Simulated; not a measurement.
Level of theory: DFT PBE, scalar-relativistic, plane waves, PAW. All cells share a 420 eV cutoff and Γ-centred k meshes spaced at most about 0.3 Å⁻¹ (about 0.25 or finer for metals, 2π included). Spin is collinear.

Each guess is relaxed in cell and atoms at zero pressure, on a coarse mesh first where it starts far from rest and then on a converged one. The steps can't lower the symmetry of the start, but it can rise. Energies are static (0 K, no zero-point motion).

Two unrelaxed guesses for ScTi4Sn:

A.

Space group F-43m (No. 216). a = 7.550 Å, b = 7.550 Å, c = 7.550 Å, α = 90.00°, β = 90.00°, γ = 90.00°
| atom | site | symmetry | x | y | z |
| --- | --- | --- | --- | --- | --- |
| Sc | 4b | -43m | 0.5000 | 0.0000 | 0.0000 |
| Ti | 16e | .3m | 0.1270 | 0.1270 | 0.8730 |
| Sn | 4a | -43m | 0.0000 | 0.0000 | 0.0000 |

B.

Space group P4/mmm (No. 123). a = 4.333 Å, b = 4.333 Å, c = 6.157 Å, α = 90.00°, β = 90.00°, γ = 90.00°
```json
{"atom": "Sc", "site": "1c", "symmetry": "4/mmm", "x": "0.5000", "y": "0.5000", "z": "0.0000"}
{"atom": "Ti", "site": "4i", "symmetry": "2mm.", "x": "0.0000", "y": "0.5000", "z": "0.2579"}
{"atom": "Sn", "site": "1b", "symmetry": "4/mmm", "x": "0.0000", "y": "0.0000", "z": "0.5000"}
```

**Question.** Where do they end, and which end is lower?

**Answer.** B ends lower, by 0.94 eV/atom. A: F-43m at 17.9 Å³/atom → F-43m at 37.3 Å³/atom; B: P4/mmm at 19.3 Å³/atom → P4/mmm at 21.8 Å³/atom. Counting all near atoms (those within 1.25 times the shortest distance at each site; a plus sign parts nearer from farther groups), the end of A has Sc 12+6, Ti 4, Sn 4 and the end of B has Sc 8+4, Ti 4+2, Sn 8+4. End of A. Conventional cell: a = 9.634 Å. Around Sc lie 12 Ti at 3.94 Å; around Ti lie 3 Ti at 2.56 Å, 1 Sn at 2.61 Å and 3 Sc at 3.94 Å; around Sn lie 4 Ti at 2.61 Å. End of B. Conventional cell: a = 3.593 Å, c = 10.127 Å. Ti has 4 Ti at 2.54 Å, 2 Sn at 2.99 Å and 2 Sc at 3.22 Å; around Sc lie 8 Ti at 3.22 Å and 4 Sc at 3.59 Å; around Sn lie 8 Ti at 2.99 Å and 4 Sn at 3.59 Å.

Ends held by symmetry can be saddle points. Neither end is the lowest form computed: that has space group F-43m (No. 216) and lies 0.47 eV/atom below the better end. Even the lowest of the cells shown lies +0.49 eV/atom against the elements. The magnetic state reached may not be the lowest. Some structure types and database cells were kept out of the candidates from the start, so a known form may be missing.
